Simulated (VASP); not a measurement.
# FeS₂: Hubbard U by linear response

FeS₂, Pnnm (no. 58), 12 atoms in the cell. PBEsol, linear-response Hubbard U; PAW potentials Fe, S (PBE set).

Shifted element: Fe; Shifted shell (l): 2; Cell repeated: 1 × 1 × 2; Shifts (eV): -0.2, 0.2; Shifts on single spins too: yes.

## Input

INCAR.step1:
```
PREC = Accurate
ENCUT = 450
EDIFF = 1E-7
NELM = 200
ALGO = Normal
ISMEAR = 0
SIGMA = 0.05
LREAL = F
LASPH = T
LMAXMIX = 4
LORBIT = 11
LWAVE = T
LCHARG = T
GGA = PS
ISPIN = 2
MAGMOM = 4 4 -4 -4 0 0 0 0 0 0 0 0
AMIX = 0.2
BMIX = 1E-4
AMIX_MAG = 0.8
BMIX_MAG = 1E-4
```

INCAR.step2, as INCAR.step1 but for:
```
- LWAVE = T
- LCHARG = T
+ LWAVE = F
+ LCHARG = F
+ LDAU = T
+ LDAUTYPE = 3
+ LDAUL = 2 -1 -1
+ LDAUU = -0.2 0 0
+ LDAUJ = -0.2 0 0
+ LDAUPRINT = 1
+ ISTART = 1
+ ICHARG = 11
```

INCAR.step3, as INCAR.step2 but for:
```
- ICHARG = 11
+ ICHARG = 1
```

INCAR.step4, as INCAR.step3 but for:
```
- LDAUU = -0.2 0 0
- LDAUJ = -0.2 0 0
- ICHARG = 1
+ LDAUU = 0.2 0 0
+ LDAUJ = 0.2 0 0
+ ICHARG = 11
```

INCAR.step5, as INCAR.step4 but for:
```
- ICHARG = 11
+ ICHARG = 1
```

INCAR.step6, as INCAR.step5 but for:
```
- LDAUU = 0.2 0 0
- LDAUJ = 0.2 0 0
- ICHARG = 1
+ LDAUU = -0.2 0 0
+ LDAUJ = 0 0 0
+ ICHARG = 11
```

INCAR.step7, as INCAR.step6 but for:
```
- ICHARG = 11
+ ICHARG = 1
```

INCAR.step8, as INCAR.step7 but for:
```
- LDAUU = -0.2 0 0
- ICHARG = 1
+ LDAUU = 0.2 0 0
+ ICHARG = 11
```

INCAR.step9, as INCAR.step8 but for:
```
- ICHARG = 11
+ ICHARG = 1
```

INCAR.step10, as INCAR.step9 but for:
```
- LDAUU = 0.2 0 0
- LDAUJ = 0 0 0
- ICHARG = 1
+ LDAUU = 0 0 0
+ LDAUJ = -0.2 0 0
+ ICHARG = 11
```

INCAR.step11, as INCAR.step10 but for:
```
- ICHARG = 11
+ ICHARG = 1
```

INCAR.step12, as INCAR.step11 but for:
```
- LDAUJ = -0.2 0 0
- ICHARG = 1
+ LDAUJ = 0.2 0 0
+ ICHARG = 11
```

INCAR.step13, as INCAR.step12 but for:
```
- ICHARG = 11
+ ICHARG = 1
```

KPOINTS:
```
k-points
0
Gamma
  4 3 3
```

POSCAR:
```
FeS2
1.0
    4.4400000000      0.0000000000      0.0000000000
    0.0000000000      5.3900000000      0.0000000000
    0.0000000000      0.0000000000      6.7400000000
Fe Fe S
1 3 8
Direct
    0.5000000000      0.5000000000      0.2500000000
    0.5000000000      0.5000000000      0.7500000000
    0.0000000000      0.0000000000      0.0000000000
    0.0000000000      0.0000000000      0.5000000000
    0.7030000000      0.1250000000      0.2500000000
    0.7030000000      0.1250000000      0.7500000000
    0.7970000000      0.6250000000      0.0000000000
    0.7970000000      0.6250000000      0.5000000000
    0.2970000000      0.8750000000      0.2500000000
    0.2970000000      0.8750000000      0.7500000000
    0.2030000000      0.3750000000      0.0000000000
    0.2030000000      0.3750000000      0.5000000000
```

Commands (each step's output is kept before the next begins):
```
cat potpaw_PBE.64/Fe/POTCAR potpaw_PBE.64/Fe/POTCAR potpaw_PBE.64/S/POTCAR > POTCAR
cp INCAR.step1 INCAR
mpirun -np 4 vasp_std > vasp.out
cp CHGCAR CHGCAR.0
cp WAVECAR WAVECAR.0
cp INCAR.step2 INCAR
mpirun -np 4 vasp_std > vasp.out
cp CHGCAR.0 CHGCAR
cp WAVECAR.0 WAVECAR
cp INCAR.step3 INCAR
mpirun -np 4 vasp_std > vasp.out
cp CHGCAR.0 CHGCAR
cp WAVECAR.0 WAVECAR
cp INCAR.step4 INCAR
mpirun -np 4 vasp_std > vasp.out
cp CHGCAR.0 CHGCAR
cp WAVECAR.0 WAVECAR
cp INCAR.step5 INCAR
mpirun -np 4 vasp_std > vasp.out
cp CHGCAR.0 CHGCAR
cp WAVECAR.0 WAVECAR
cp INCAR.step6 INCAR
mpirun -np 4 vasp_std > vasp.out
cp CHGCAR.0 CHGCAR
cp WAVECAR.0 WAVECAR
cp INCAR.step7 INCAR
mpirun -np 4 vasp_std > vasp.out
cp CHGCAR.0 CHGCAR
cp WAVECAR.0 WAVECAR
cp INCAR.step8 INCAR
mpirun -np 4 vasp_std > vasp.out
cp CHGCAR.0 CHGCAR
cp WAVECAR.0 WAVECAR
cp INCAR.step9 INCAR
mpirun -np 4 vasp_std > vasp.out
cp CHGCAR.0 CHGCAR
cp WAVECAR.0 WAVECAR
cp INCAR.step10 INCAR
mpirun -np 4 vasp_std > vasp.out
cp CHGCAR.0 CHGCAR
cp WAVECAR.0 WAVECAR
cp INCAR.step11 INCAR
mpirun -np 4 vasp_std > vasp.out
cp CHGCAR.0 CHGCAR
cp WAVECAR.0 WAVECAR
cp INCAR.step12 INCAR
mpirun -np 4 vasp_std > vasp.out
cp CHGCAR.0 CHGCAR
cp WAVECAR.0 WAVECAR
cp INCAR.step13 INCAR
mpirun -np 4 vasp_std > vasp.out
```

## Result

- U (eV): 4.0
- U from spin-resolved response (eV): 4.1
- J from spin-resolved response (eV): 0.6
- Bare response (electrons/eV): 0.845
- Relaxed response (electrons/eV): 0.193

Electrons in the shifted shell, density kept fixed:

| Shift (eV) | Electrons |
|---|---|
| -0.20 | 6.358 |
| 0.00 | 6.530 |
| 0.20 | 6.696 |

Electrons in the shifted shell, density relaxed:

| Shift (eV) | Electrons |
|---|---|
| -0.20 | 6.492 |
| 0.00 | 6.530 |
| 0.20 | 6.569 |

Limits: The slopes are limited by the printed digits (0.001 electrons) and by how far each density was converged; images of the shifted atom lie 4.4 Å apart, and larger cells weren't run; the unshifted state keeps only 0.00 muB on the site, so this U belongs to a low-moment state.

VASP 6.6.1 took 846 s on 4 cores (AMD EPYC 7R43 (Zen 3)), a shared host.
